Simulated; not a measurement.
# Si(111) with F: bands and core levels, part 3 of 4

What would XPS and angle-resolved spectra of Si(111) with F look like?

DFT, PBE, plane-wave PAW, scalar-relativistic; PAW set soft_1.

So far, gap on the k-mesh (eV): step 2 (relaxing the atoms) 0.993.

## (3) Layer-resolved bands, DOS and potential (continued)

Maxima picked by a test of local sharpness, so broad peaks and shoulders can be missing; peaks within 0.45 eV of a curve's cut are left out. Valence peaks, by row, the first 40 of 56 rows:

| photon energy (eV) | binding energy (eV) | height (% of the maximum within 13 eV) | main shell | its share (%) |
| --- | --- | --- | --- | --- |
| 21.2 | 7.008 | 25.25 | F 2p | 87.21 |
| 21.2 | 5.207 | 100 | F 2p | 96.74 |
| 21.2 | 3.408 | 12.79 | F 2p | 62.88 |
| 21.2 | 2.958 | 16.66 | F 2p | 54.84 |
| 21.2 | 2.257 | 13.61 | F 2p | 53.48 |
| 21.2 | 1.758 | 15.93 | F 2p | 48.68 |
| 21.2 | 1.008 | 6.264 | Si 3p | 50.36 |
| 150 | 24.41 | 18.07 | F 2s | 96.07 |
| 150 | 8.357 | 13.06 | F 2p | 55.45 |
| 150 | 7.008 | 28.58 | F 2p | 74.42 |
| 150 | 5.207 | 100 | F 2p | 93.44 |
| 150 | 3.408 | 15.54 | F 2p | 50.01 |
| 150 | 2.958 | 20.57 | Si 3p | 51.27 |
| 150 | 2.257 | 19.53 | Si 3p | 58.53 |
| 150 | 1.758 | 23.36 | Si 3p | 63.21 |
| 150 | 1.008 | 10.18 | Si 3p | 70.77 |
| 150 | 0.4075 | 6.513 | Si 3p | 72.26 |
| 1254 | 24.41 | 105.1 | F 2s | 97.45 |
| 1254 | 9.158 | 80.16 | Si 3s | 83.9 |
| 1254 | 6.957 | 76.88 | Si 3s | 60.34 |
| 1254 | 6.258 | 65.58 | Si 3s | 61.46 |
| 1254 | 5.258 | 100 | F 2p | 62.18 |
| 1254 | 4.157 | 52.88 | Si 3s | 44.02 |
| 1254 | 3.408 | 43.73 | Si 3p | 52.9 |
| 1254 | 2.908 | 57.79 | Si 3p | 63.35 |
| 1254 | 2.257 | 55.41 | Si 3p | 67.78 |
| 1254 | 1.758 | 66.66 | Si 3p | 72.32 |
| 1254 | 1.008 | 26.67 | Si 3p | 85.56 |
| 1254 | 0.4075 | 16.69 | Si 3p | 86.07 |
| 1254 | 0.007504 | 6.669 | Si 3p | 76.57 |
| 1487 | 24.41 | 115.3 | F 2s | 97.42 |
| 1487 | 9.158 | 92.56 | Si 3s | 85.7 |
| 1487 | 6.957 | 85.07 | Si 3s | 64.35 |
| 1487 | 6.258 | 72.61 | Si 3s | 65.78 |
| 1487 | 5.258 | 100 | F 2p | 57.9 |
| 1487 | 4.157 | 56.76 | Si 3s | 48.23 |
| 1487 | 3.408 | 46.42 | Si 3p | 50.68 |
| 1487 | 2.908 | 60.65 | Si 3p | 61.3 |
| 1487 | 2.257 | 57.87 | Si 3p | 65.78 |
| 1487 | 1.758 | 69.27 | Si 3p | 70.54 |

The planar mean, electrostatic potential oscillates, so the rows of the table below give means over windows of 3.13 Å about each position, cut where the curve ends. Its maxima inside the range that stand out by 2 % of the span (Å: eV): 10.4: 1.99, 13.6: 2.01, 16.5: 1.58, 22.8: 6.60. Its minima: 8.8: -10.2, 12.1: -10.1, 15.2: -10.2, 17.0: 0.339.

From the valence-band maximum. The planar mean, electrostatic potential by z; means over each step:

| z (Å) | planar mean, electrostatic potential (eV) |
| --- | --- |
| 1.56 | 4.74 |
| 4.70 | 4.51 |
| 7.83 | -2.41 |
| 10.96 | -3.94 |
| 14.09 | -3.92 |
| 17.22 | 1.95 |
| 20.35 | 6.60 |
| 23.48 | 6.37 |

Shapes are the site's partial DOS without matrix elements, which overweights lines from ligand s bands. Table of intensity by emission energy less the core level's binding energy, zero at the valence-band maximum; read off at these points; 7 of 9 lines; values in % of the unpolarised maximum:

```csv
emission energy less the core level's binding energy (eV),F K,"F K, E along x","F K, E along y","F K, E along z",Si K-beta,"Si K-beta, E along x","Si K-beta, E along y"
-26.0,0.194,0.0592,0.0592,0.465,0.599,0.171,0.171
-25.0,0.364,0.0653,0.0653,0.961,1.10,0.215,0.215
-24.0,0.406,0.0724,0.0724,1.07,1.21,0.239,0.239
-23.0,0.245,0.0808,0.0808,0.574,0.732,0.231,0.231
-22.0,0.172,0.0907,0.0907,0.335,0.473,0.240,0.240
-21.0,0.155,0.103,0.103,0.261,0.388,0.265,0.265
-20.0,0.159,0.117,0.117,0.243,0.372,0.300,0.300
-19.0,0.174,0.134,0.134,0.254,0.391,0.348,0.348
-18.0,0.198,0.156,0.156,0.283,0.436,0.410,0.410
-17.0,0.233,0.184,0.184,0.331,0.507,0.495,0.495
-16.0,0.281,0.220,0.220,0.404,0.614,0.613,0.613
-15.0,0.350,0.268,0.268,0.516,0.779,0.789,0.789
-14.0,0.453,0.333,0.333,0.694,1.05,1.08,1.08
-13.0,0.622,0.426,0.426,1.01,1.59,1.64,1.64
-12.0,0.956,0.567,0.567,1.73,3.04,3.13,3.13
-11.0,1.81,0.802,0.802,3.83,6.81,7.11,7.11
-10.0,3.91,1.24,1.24,9.24,12.3,13.1,13.1
-9.0,7.98,2.08,2.08,19.8,15.4,16.9,16.9
-8.0,14.8,4.12,4.12,36.2,16.0,17.1,17.1
-7.0,28.3,11.9,11.9,61.0,25.1,24.8,24.8
-6.0,50.5,53.9,53.9,43.6,31.8,31.6,31.6
-5.2,99.6,131,131,36.4,36.3,37.4,37.4
-5.0,92.3,123,123,31.3,37.5,37.8,37.8
-4.0,23.3,28.2,28.2,13.6,56.9,54.3,54.3
-3.0,12.3,15.6,15.6,5.68,83.9,84.8,84.8
-2.0,9.85,12.8,12.8,3.97,99.9,101,101
-1.0,4.66,6.14,6.14,1.71,58.9,68.1,68.1
0.0,1.64,2.09,2.09,0.748,19.3,25.0,25.0
1.0,0.739,0.846,0.846,0.524,5.03,5.80,5.80
```

Window up to 4.5 eV. Shell moments, by row:

```csv
element,shell,occupied states an atom,centre of occupied part (eV),rms width of occupied part (eV),centre up to the window's top (eV),rms width up to the window's top (eV)
F,2s,1.855,-23.27,4.185,-22.47,6.112
F,2p,5.577,-5.565,1.992,-5.335,2.407
Si,3s,1.192,-8.151,2.989,-5.341,5.49
Si,3p,2.669,-3.966,3.175,-1.446,4.308
H,1s,1.028,-5.184,2.34,-2.97,4.267
```

Table of broadened DOS, unweighted empty DOS by E, zero at the valence-band maximum; read off at these points:

E (eV), broadened DOS, unweighted empty DOS (states/eV/cell) and a bar:
```
    -0.93        0.0 
    -0.73        0.0 
    -0.63        0.0 
    -0.43        0.0 
    -0.23        0.0 
    -0.13        0.0 
    -0.03        0.0 
     0.07        0.0 
     0.27        0.0 
     0.47        0.1 
     0.57        0.3 
     0.77        1.4 ##
     0.97        3.0 ####
     1.07        3.5 #####
     1.27        3.8 #####
     1.47        5.7 ########
     1.57        7.9 ###########
     1.77       12.7 ##################
     1.97       14.4 ####################
     2.07       14.1 ####################
     2.27       13.1 ##################
     2.47       14.0 ###################
     2.57       15.8 ######################
     2.77       20.0 ############################
     2.97       21.6 ##############################
     3.17       20.3 ############################
     3.27       19.2 ###########################
     3.47       16.9 ########################
     3.67       15.9 ######################
     3.77       16.5 #######################
     3.97       21.3 ##############################
```

The spectra weight each projected shell by its atomic cross section (Dirac–Hartree–Slater) and angular factor, for linear light with the analyser at 54.7° from the polarisation. Broadening, on top of any smearing of the DOS itself: a Gaussian of 0.1 eV and a Lorentzian of 0.05 eV plus 0.08 times the binding energy (full widths), Fermi edge at 77 K. Each atom is damped by exp[−depth/(λ cos θ)], θ = 0° from the normal, λ from the universal curve. Curves are cut 10 eV under the photon energy, above any shell that the free atom's threshold puts out of reach, or at the lower edge of the window: 11.2 eV at 21.2 eV, 26.3 eV at 150 eV, 26.3 eV at 1253.6 eV, 26.3 eV at 1486.7 eV and 26.3 eV at 5414.7 eV. Dipole terms alone, which is rough above 3 keV; no background, satellites or final-state effects.

How the area divides among the shells (%):

| shell | 21.2 eV | 150 eV | 1253.6 eV | 1486.7 eV | 5414.7 eV |
| --- | --- | --- | --- | --- | --- |
| F 2s | 0.0 | 19.0 | 34.1 | 34.1 | 31.3 |
| F 2p | 80.3 | 55.6 | 11.4 | 9.7 | 2.5 |
| Si 3s | 3.8 | 8.9 | 38.1 | 41.0 | 59.5 |
| Si 3p | 10.1 | 16.5 | 16.4 | 15.2 | 6.7 |
| H 1s | 5.7 | 0.1 | 0.0 | 0.0 | 0.0 |

Regions along c: top from 13.9 to 21.2 Å, middle from 10.3 to 13.9 Å, bottom from 3.0 to 10.3 Å.

States with weight above 0.08 nearest the zero at K of the zone, within the window kept, -7.4 to 4.3 eV (levels that the program groups as degenerate share a row):

| E (eV) | weight, total | weight, top | weight, middle | weight, bottom |
| --- | --- | --- | --- | --- |
| -4.32 | 1.00 | 0.07 | 0.53 | 0.40 |
| -4.01 | 1.00 | 0.06 | 0.06 | 0.89 |
| -3.47 | 1.00 | 0.77 | 0.15 | 0.08 |
| -3.40 | 1.00 | 0.03 | 0.38 | 0.58 |
| -2.32 | 1.00 | 0.19 | 0.43 | 0.38 |
| -2.08 | 1.00 | 0.40 | 0.53 | 0.07 |
| 2.00 | 1.00 | 0.29 | 0.55 | 0.16 |
| 2.62 | 1.00 | 0.17 | 0.32 | 0.51 |
| 2.77 | 1.00 | 0.21 | 0.42 | 0.37 |
| 4.11 | 1.00 | 0.36 | 0.24 | 0.40 |

States with weight above 0.08 nearest the zero at Γ of the zone, within the window kept, -7.4 to 4.3 eV (levels that the program groups as degenerate share a row):

```csv
E (eV),"weight, total","weight, top","weight, middle","weight, bottom"
-1.76,1.00,0.24,0.38,0.38
-0.96,2.00,0.20,1.26,0.53
-0.46,2.00,0.63,0.24,1.13
0.00,2.00,1.08,0.61,0.31
1.59,1.00,0.57,0.31,0.12
1.91,1.00,0.23,0.34,0.43
2.29,1.00,0.07,0.47,0.47
3.06,2.00,0.24,1.04,0.72
3.49,2.00,0.07,0.91,1.02
3.53,1.00,0.25,0.21,0.52
```

States with weight above 0.08 nearest the zero at M of the zone, within the window kept, -7.4 to 4.3 eV (levels that the program groups as degenerate share a row):

| E (eV) | weight, total | weight, top | weight, middle | weight, bottom |
| --- | --- | --- | --- | --- |
| -2.94 | 1.00 | 0.20 | 0.51 | 0.28 |
| -2.54 | 1.00 | 0.10 | 0.61 | 0.29 |
| -2.03 | 1.00 | 0.27 | 0.50 | 0.23 |
| -1.87 | 1.00 | 0.32 | 0.12 | 0.56 |
| -1.24 | 1.00 | 0.55 | 0.31 | 0.14 |
| 0.99 | 1.00 | 0.20 | 0.58 | 0.22 |
| 1.58 | 1.00 | 0.23 | 0.39 | 0.38 |
| 1.68 | 1.00 | 0.42 | 0.08 | 0.49 |
| 2.12 | 1.00 | 0.38 | 0.39 | 0.24 |
| 3.03 | 1.00 | 0.34 | 0.37 | 0.29 |

The largest force component on a free atom is 0.000 eV/Å, so the atoms are at rest for these settings too.

## (4) Z+1 stand-in on atom 5

System of this step: Si23PH4F4. The cell holds 32 atoms: 4 F, 1 P, 23 Si and 4 H. Cell: a = 7.679 Å, b = 7.679 Å, c = 24.144 Å, α = 90.0°, β = 90.0°, γ = 60.0°. It derives from Si. Regions: ad, 4 atoms (4 F); L1, 4 atoms (1 P and 3 Si); L2, 4 atoms (4 Si); L3, 4 atoms (4 Si); mid, 4 atoms (4 Si); rest, 12 atoms (8 Si and 4 H). Vacuum lies along c.

An atom with a screened core hole acts much like the next element, so total energies with that element on different sites give core-level shifts.

Contents of input.yaml:

```yaml
crystal:
  lattice:
    - [7.6791796437, 0.0, 0.0]
    - [3.8395898218, 6.6503646517, 0.0]
    - [0.0, 0.0, 24.1437769138]
  atoms:
    - { symbol: F, position: [0.0, 0.0, 0.7105983878] }
    - { symbol: F, position: [0.5, 0.0, 0.7105983878] }
    - { symbol: F, position: [0.0, 0.5, 0.7105983878] }
    - { symbol: F, position: [0.5, 0.5, 0.7105983878] }
    - { symbol: P, position: [0.0, 0.0, 0.6434574274] }
    - { symbol: Si, position: [0.5, 0.0, 0.6434574274] }
    - { symbol: Si, position: [0.0, 0.5, 0.6434574274] }
    - { symbol: Si, position: [0.5, 0.5, 0.6434574274] }
    - { symbol: Si, position: [0.8333333333, 0.3333333333, 0.6116854144] }
    - { symbol: Si, position: [0.3333333333, 0.3333333333, 0.6116854144] }
    - { symbol: Si, position: [0.8333333333, 0.8333333333, 0.6116854144] }
    - { symbol: Si, position: [0.3333333333, 0.8333333333, 0.6116854144] }
    - { symbol: Si, position: [0.8333333333, 0.3333333333, 0.5136646004] }
    - { symbol: Si, position: [0.3333333333, 0.3333333333, 0.5136646004] }
    - { symbol: Si, position: [0.8333333333, 0.8333333333, 0.5136646004] }
    - { symbol: Si, position: [0.3333333333, 0.8333333333, 0.5136646004] }
    - { symbol: Si, position: [0.1666666667, 0.1666666667, 0.4806128536] }
    - { symbol: Si, position: [0.6666666667, 0.1666666667, 0.4806128536] }
    - { symbol: Si, position: [0.1666666667, 0.6666666667, 0.4806128536] }
    - { symbol: Si, position: [0.6666666667, 0.6666666667, 0.4806128536] }
    - { symbol: Si, position: [0.1666666667, 0.1666666667, 0.382862757] }
    - { symbol: Si, position: [0.6666666667, 0.1666666667, 0.382862757] }
    - { symbol: Si, position: [0.1666666667, 0.6666666667, 0.382862757] }
    - { symbol: Si, position: [0.6666666667, 0.6666666667, 0.382862757] }
    - { symbol: Si, position: [0.0, 0.0, 0.350400852] }
    - { symbol: Si, position: [0.5, 0.0, 0.350400852] }
    - { symbol: Si, position: [0.0, 0.5, 0.350400852] }
    - { symbol: Si, position: [0.5, 0.5, 0.350400852] }
    - { symbol: H, position: [0.0, 0.0, 0.289929783] }
    - { symbol: H, position: [0.5, 0.0, 0.289929783] }
    - { symbol: H, position: [0.0, 0.5, 0.289929783] }
    - { symbol: H, position: [0.5, 0.5, 0.289929783] }
kpoints:
  mp_grid: { grid: [3, 3, 1] }
scf:
  occupations: { method: fermi_dirac, width: 0.02 }
  n_extra_bands: 25
hamiltonian:
  xc: pbe
  pseudopotentials: { kind: paw, paw: { folder: soft_1 } }
output:
  forces: true
  write_potential: true
  volumetric_format: []
efield:
  axis: 3
  dipole_correction: true
```

Run with:

```console
> dft run input.yaml --threads 4 --pin off --max-ram 11264MiB --backend cpu --events-out ev --progress --plain --runs-dir out
```

Numbers of over 12 decimals in the logs are rounded to 6 here.

Log:

```text
[...]
Crystal: 32 atoms, lattice volume = 1233.007 Å³
Basis set: ecut = 420 eV, 24051 PW (Γ), exchange–correlation on 108×108×324 points (8 copies of the dense FFT grid, shifted against one another)
Bands: 90, of which v1, the nominal top of the filled ones, is band 65 counted from 1 (64 counted from 0)
Symmetry: 6 space group operations
[...]
k-points: 3 of 9 (time reversal used)
[...]
SCF iter   1: F=—  HF=-18682.725747 eV  |F-HF|=—  |Δ(HF+E_count)|=         —  Δρ=4.32e-2  dr2=2.14e1  ethr=3.10e-3  p=-0.000 e·Å  D=-6.84e-8 V/Å  ΔV_dip=0.00 eV  dr2_dipole=7.57e-2  V_vac-E_F(+/−)=5.52/5.52 eV  ⟨swp⟩=10.7  Hψ=1688  notcnv=0  defer=9
[...]
SCF iter  15: F=-18677.088555 eV  HF=-18677.088555 eV  |F-HF|=2.55e-8  |Δ(HF+E_count)|=   2.27e-7  Δρ=1.46e-6  dr2=5.35e-8  ethr=7.75e-11  p=-0.458 e·Å  D=-6.72e-2 V/Å  ΔV_dip=1.62 eV  dr2_dipole=1.07e-10  V_vac-E_F(+/−)=5.30/3.68 eV  ⟨swp⟩=26.3  Hψ=2948  notcnv=0
SCF 1 converged in 15 iterations: F = -18677.088555 eV  dr2 = 5.35e-8
[...]
SCF converged after 15 iterations
Free energy (F): -18677.088555 eV
[...]
Internal energy: -18677.064423 eV  (E = F + TS)
E sigma→0 (E₀):  -18677.076489 eV
Entropy (-TS):   -0.024132 eV (-0.754 meV/atom)
Fermi energy:    0.411688 eV
Dipole field:    D = -0.067154 V/Å  (p = -0.457590 e·Å, saw-weighted, corrected)
Work function:   Φ+ = 5.3007 eV   Φ− = 3.6794 eV
[...]
--- Forces (eV/Å), atoms counted from 1 ---
  atom   1  F     -0.00000000    -0.00000000    -0.55434763
  atom   2  F      0.00000000    -0.03689623     0.07863623
  atom   3  F     -0.03195307     0.01844812     0.07863623
  atom   4  F      0.03195307     0.01844812     0.07863623
  atom   5  P     -0.00000000    -0.00000000    -0.61216391
  atom   6  Si    -0.00000000     0.21086717    -0.00164842
  atom   7  Si     0.18261632    -0.10543358    -0.00164842
  atom   8  Si    -0.18261632    -0.10543358    -0.00164842
  atom   9  Si    -0.00000000     0.06728965     0.18711757
  atom  10  Si     0.00000000     0.00000000    -0.03078947
  atom  11  Si    -0.05827454    -0.03364482     0.18711757
  atom  12  Si     0.05827454    -0.03364482     0.18711757
  atom  13  Si     0.00000000    -0.20551481    -0.13815197
  atom  14  Si    -0.00000000    -0.00000000    -0.06082114
  atom  15  Si     0.17798105     0.10275740    -0.13815197
  atom  16  Si    -0.17798105     0.10275740    -0.13815197
  atom  17  Si     0.02553539     0.01474286     0.12154013
  atom  18  Si    -0.02553539     0.01474286     0.12154013
  atom  19  Si     0.00000000    -0.02948573     0.12154013
  atom  20  Si     0.00000000     0.00000000     0.40718612
  atom  21  Si    -0.01750608    -0.01010714    -0.08390077
  atom  22  Si     0.01750608    -0.01010714    -0.08390077
  atom  23  Si    -0.00000000     0.02021428    -0.08390077
  atom  24  Si    -0.00000000    -0.00000000    -0.15103298
  atom  25  Si     0.00000000     0.00000000     0.87736119
  atom  26  Si    -0.00000000     0.03722264     0.90398958
  atom  27  Si     0.03223575    -0.01861132     0.90398958
  atom  28  Si    -0.03223575    -0.01861132     0.90398958
  atom  29  H     -0.00000000     0.00000000    -0.77370500
  atom  30  H      0.00000000    -0.01673316    -0.76820275
  atom  31  H     -0.01449135     0.00836658    -0.76820275
  atom  32  H      0.01449135     0.00836658    -0.76820275
  max |Σ_I F_I| component: 1.74e-4 eV/Å
--- Band table (eV) ---
  k-point 0: bands = [... 61 lower, -1.1176, -0.6400, -0.6400, 0.0041, 0.4303, 0.4303, 0.4940, 0.7222, ... 21 higher]
  k-point 1: bands = [... 61 lower, -1.7437, -1.5147, -1.0203, 0.4128, 0.7493, 0.9879, 1.2575, 1.3165, ... 21 higher]
  k-point 2: bands = [... 61 lower, -1.9926, -1.9619, -1.9394, 0.9176, 1.4111, 1.5012, 1.6592, 1.9462, ... 21 higher]
```

Wall time 64 s (4 threads of Intel Xeon at 2.50GHz (Skylake/Cascade Lake), shared host); peak memory 1.8 GiB.

This run has no spin polarisation although its electron count is odd.

This step gave:

* free energy: -18677.0886 eV
* energy at zero smearing: -18677.0765 eV
* smearing term TS: 0.02413 eV
* Fermi energy: 0.4117 eV
* symmetry operations: 6

## (5) Z+1 stand-in on atom 8

System of this step: Si23PH4F4. The cell holds 32 atoms: 4 F, 23 Si, 1 P and 4 H. Its edges and angles: a = 7.679 Å, b = 7.679 Å, c = 24.144 Å, α = 90.0°, β = 90.0°, γ = 60.0°. It derives from Si. Regions: ad, 4 atoms (4 F); L1, 4 atoms (3 Si and 1 P); L2, 4 atoms (4 Si); L3, 4 atoms (4 Si); mid, 4 atoms (4 Si); rest, 12 atoms (8 Si and 4 H). Vacuum lies along c.

The same swap on atom 8.

input.yaml, as its differences from that of step 4:

```diff
@@ -10,6 +10,6 @@
     - { symbol: F, position: [0.5, 0.5, 0.7105983878] }
-    - { symbol: P, position: [0.0, 0.0, 0.6434574274] }
+    - { symbol: Si, position: [0.0, 0.0, 0.6434574274] }
     - { symbol: Si, position: [0.5, 0.0, 0.6434574274] }
     - { symbol: Si, position: [0.0, 0.5, 0.6434574274] }
-    - { symbol: Si, position: [0.5, 0.5, 0.6434574274] }
+    - { symbol: P, position: [0.5, 0.5, 0.6434574274] }
     - { symbol: Si, position: [0.8333333333, 0.3333333333, 0.6116854144] }
```

Log:

```text
[...]
Crystal: 32 atoms, lattice volume = 1233.007 Å³
Basis set: ecut = 420 eV, 24051 PW (Γ), exchange–correlation on 108×108×324 points (8 copies of the dense FFT grid, shifted against one another)
Bands: 90, of which v1, the nominal top of the filled ones, is band 65 counted from 1 (64 counted from 0)
Symmetry: 6 space group operations
[...]
max |Σ_I F_I| component: 1.49e-4 eV/Å
--- Band table (eV) ---
  k-point 0: bands = [... 61 lower, -1.1176, -0.6400, -0.6400, 0.0041, 0.4303, 0.4303, 0.4940, 0.7222, ... 21 higher]
  k-point 1: bands = [... 61 lower, -1.7437, -1.5147, -1.0203, 0.4128, 0.7492, 0.9879, 1.2575, 1.3165, ... 21 higher]
  k-point 2: bands = [... 61 lower, -1.9926, -1.9619, -1.9394, 0.9176, 1.4111, 1.5012, 1.6592, 1.9462, ... 21 higher]
[key lines of the parts left out:]
SCF converged after 15 iterations
Free energy (F): -18677.088555 eV
Fermi energy:    0.411678 eV
Dipole field:    D = -0.067157 V/Å  (p = -0.457609 e·Å, saw-weighted, corrected)
Work function:   Φ+ = 5.3008 eV   Φ− = 3.6793 eV
```

It took 64 s on 4 threads; peak memory 1.8 GiB.

## (6) Z+1 stand-in on atom 9

System of this step: Si23PH4F4. The cell holds 32 atoms: 4 F, 23 Si, 1 P and 4 H. Cell: a = 7.679 Å, b = 7.679 Å, c = 24.144 Å, α = 90.0°, β = 90.0°, γ = 60.0°. It derives from Si. Regions: ad, 4 atoms (4 F); L1, 4 atoms (4 Si); L2, 4 atoms (1 P and 3 Si); L3, 4 atoms (4 Si); mid, 4 atoms (4 Si); rest, 12 atoms (8 Si and 4 H). Vacuum lies along c.

The same swap on atom 9.

input.yaml, as its differences from that of step 5:

```diff
@@ -13,4 +13,4 @@
     - { symbol: Si, position: [0.0, 0.5, 0.6434574274] }
-    - { symbol: P, position: [0.5, 0.5, 0.6434574274] }
-    - { symbol: Si, position: [0.8333333333, 0.3333333333, 0.6116854144] }
+    - { symbol: Si, position: [0.5, 0.5, 0.6434574274] }
+    - { symbol: P, position: [0.8333333333, 0.3333333333, 0.6116854144] }
     - { symbol: Si, position: [0.3333333333, 0.3333333333, 0.6116854144] }
```

Log:

```text
[...]
Crystal: 32 atoms, lattice volume = 1233.007 Å³
Basis set: ecut = 420 eV, 24051 PW (Γ), exchange–correlation on 108×108×324 points (8 copies of the dense FFT grid, shifted against one another)
Bands: 90, of which v1, the nominal top of the filled ones, is band 65 counted from 1 (64 counted from 0)
Symmetry: 6 space group operations
[...]
max |Σ_I F_I| component: 2.28e-4 eV/Å
--- Band table (eV) ---
  k-point 0: bands = [... 61 lower, -1.1404, -0.6299, -0.6299, 0.0453, 0.4194, 0.4194, 0.7231, 0.9396, ... 21 higher]
  k-point 1: bands = [... 61 lower, -1.7489, -1.5355, -1.0172, 0.4692, 0.9351, 1.2141, 1.2379, 1.2433, ... 21 higher]
  k-point 2: bands = [... 61 lower, -2.0348, -1.9963, -1.9078, 1.3582, 1.3668, 1.6141, 1.6818, 1.8145, ... 21 higher]
[key lines of the parts left out:]
SCF converged after 14 iterations
Free energy (F): -18678.283126 eV
Fermi energy:    0.452563 eV
Dipole field:    D = -0.070244 V/Å  (p = -0.478644 e·Å, saw-weighted, corrected)
Work function:   Φ+ = 5.3080 eV   Φ− = 3.6120 eV
```

Run time: 64 s. Hardware: 4 threads; peak memory 1.8 GiB; 2.2 min of CPU time.

This step gave:

```
free energy             : -18678.2831 eV
energy at zero smearing : -18678.2730 eV
smearing term TS        : 0.02028 eV
Fermi energy            : 0.4526 eV
```

[end of part 3 of 4]

[Logs are printed without paths, hosts, clocks, repeated set-up lines and the standing remarks that a program may print on its own settings, such as how far it seeks lower states.]

[Hosts, paths, dates, database ids (printed as entryN), source tags and the programs' standing remarks are cut or masked in the printed files.]

[Maps of the electrostatic potential energy from the program leave out the sawtooth potential of an applied field or a dipole correction, so their vacuum need not be flat; work functions include it.]
